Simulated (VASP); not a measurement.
ScF3:

```xyz
4
Lattice="4.0630 0.0000 0.0000 0.0000 4.0630 0.0000 0.0000 0.0000 4.0630" Properties=species:S:1:pos:R:3 pbc="T T T"
Sc    0.0000    0.0000    0.0000
F     2.0315    0.0000    0.0000
F     0.0000    2.0315    0.0000
F     0.0000    0.0000    2.0315
```

The cell was built by a generator and needn't be a form met in nature.

Base run:

* Program: VASP 6.6.1
* Functional: r2SCAN
* Potentials or basis: VASP PAW PBE potentials, release 64 (Sc_sv, F)
* Cutoff: 520 eV
* k mesh: 6 × 6 × 6
* Occupations: gaussian, width 0.02 eV
* Spin: no spin polarisation

Its results: band gap on the k mesh 6.88 eV, indirect (least direct gap 7.39 eV); pressure -1.5 GPa.

Question: The run is repeated on the same cell with these changes: functional from r2SCAN to PBE; further incar settings from ALGO = Normal; EDIFF = 1e-06; NBANDS = 24 to ALGO = Fast; EDIFF = 1e-06; NBANDS = 24. What comes out?

Answer: Band gap on the k mesh 6.12 eV, indirect (least direct gap 6.63 eV); pressure 0.5 GPa.

Caveats: the PAW data sets were made with another functional, which shifts forces and pressure a little (some runs).

A k mesh can miss the band edges.

Wall times with 4 atoms in the input: PBE single point, 31 s; r2SCAN single point, 1.7 min. They ran on one MPI rank of AMD EPYC 7R13 (Zen 3). Launch command: `mpirun -np 1 vasp_std > vasp.out`. Each time covers all that its run computed. The hosts were shared with other jobs, which can slow a run.
